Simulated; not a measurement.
# PbO2: a single-point run

The task is a single-point run on PbO2. The structure is shown as the input types it. The cell is built on a prototype (fluorite) and needn't be the phase found in nature.

Program: an electronic-structure code. Level of theory: density functional or hybrid calculation with the settings of its input, plane waves (as first typed). These are calculated values, not measurements.

5 further runs of the same task are left out: 5 that didn't finish.

## Step 1: The system as given

It takes space group Fm-3m (No. 225, cubic). Conventional cell: a = 5.316 Å, b = 5.316 Å, c = 5.316 Å, α = 90.00°, β = 90.00°, γ = 90.00°. Around Pb (site symmetry m-3m) lie 8 O at 2.30 Å. O (site symmetry -43m) is surrounded by 4 Pb at 2.30 Å.

Coordinates:

```
Pb O
1.0
     0.00000    2.65817    2.65817
     2.65817    0.00000    2.65817
     2.65817    2.65817    0.00000
Pb O
1 2
Direct
  0.00000 0.00000 0.00000
  0.25000 0.25000 0.25000
  0.75000 0.75000 0.75000
```

## Step 2: The run

Input file input.yaml:

```yaml
crystal:
  lattice:
    - [0.0, 2.6581699301, 2.6581699301]
    - [2.6581699301, 0.0, 2.6581699301]
    - [2.6581699301, 2.6581699301, 0.0]
  atoms:
    - { symbol: Pb, position: [0.0, 0.0, 0.0] }
    - { symbol: O, position: [0.25, 0.25, 0.25] }
    - { symbol: O, position: [0.75, 0.75, 0.75] }
kpoints:
  mp_grid: { grid: [6, 6, 6] }
hamiltonian:
  xc: pbe
scf:
  occupations: { method: fermi_dirac, width: 0.02 }
  n_extra_bands: 4
  max_iter: 67
output:
  forces: true
  stress: true
  eigenvalues: true
basis:
  ecutrho_ratio: 1
```

Command:

```
dft run input.yaml --threads 4 --pin off --max-ram 3686MiB --backend cpu --events-out ev --progress --plain --runs-dir out
```

**Question.** How will this run end, and is anything wrong with its input?

The run converged and reported no error, with warnings (cutoff below recommended). Its log warns: «basis.ecutrho_ratio = 1 (ecutrho = 420 eV) is below the records' recommended 1680 eV»

In the input, basis.ecutrho_ratio is 1. The grid or cutoff for the density and potential is too coarse for the wavefunction basis: a density holds Fourier components up to twice the waves' wavevector.

To check: delete basis.ecutrho_ratio (the default then holds).

Of two timed runs behind this (inputs of 3 atoms), the shorter took 1 s of wall time and the longer 1.1 s, on 4 threads (processor not recorded). Of these: PBE single point, 1.1 s. The program was a development build.
